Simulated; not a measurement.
Level of theory: DFT PBE, scalar-relativistic, plane waves, PAW. All cells share a 420 eV cutoff and Γ-centred k meshes spaced at most about 0.3 Å⁻¹ (2π included). No spin polarisation.

All energies are static (0 K, no zero-point motion).

Two forms of Rb₄CdS₃ were relaxed alike.

A. Space group Cm (No. 8), monoclinic, a = 9.319 Å, b = 9.053 Å, c = 9.108 Å, β = 120.7°. Around Rb on its first site lie 4 S at 3.39–3.44 Å and 2 Cd at 3.54–3.55 Å; around Rb on its second site lie 5 S at 3.39–3.66 Å, 1 Cd at 3.57 Å and 1 Rb at 3.82 Å; Cd is surrounded by 3 S at 2.45–2.52 Å and 6 Rb at 3.54–3.57 Å; S on its first site is surrounded by 1 Cd at 2.52 Å and 6 Rb at 3.43–3.46 Å; S on its second site has 1 Cd at 2.45 Å, 4 Rb at 3.39 Å and 2 Rb at 3.66 Å; 1 more site not described.

B. Space group I4/mmm (No. 139), tetragonal, a = 6.473 Å, c = 15.217 Å. Around Rb on a site of symmetry mmm lie 2 Cd at 3.24 Å, 2 S at 3.24 Å, 2 Rb at 3.80 Å and 4 S at 3.99 Å; Rb on a site of symmetry -4m2 has 4 S at 3.55 Å and 2 Rb at 3.80 Å; Cd has 2 S at 2.34 Å and 4 Rb at 3.24 Å; around S on a site of symmetry 4mm lie 1 Cd at 2.34 Å and 4 Rb at 3.55 Å; around S on a site of symmetry 4/mmm lie 4 Rb at 3.24 Å.

Task: Which is lower in energy, and by how much?

Result: A is lower, by 197 meV/atom. A has space group Cm (No. 8), 41.3 Å³/atom and a gap of 1.56 eV on its mesh; B has space group I4/mmm (No. 139), 39.8 Å³/atom and a gap of 0.71 eV. Counting S atoms around Cd and Rb (those within 1.25 times the shortest such distance or 1.15 times the sum of covalent radii; a plus sign parts nearer from farther groups; a slash parts the counts of unlike sites), A has Rb 4/5, Cd 3 and B has Rb 4/2+4, Cd 2. The lower one is the more open, so pressure narrows the difference. Origin: A, invented, then shaken at random and relaxed again; B, invented.

Kohn–Sham gaps at this level usually fall short of measured ones. Cells relaxed within their symmetry can be saddle points.
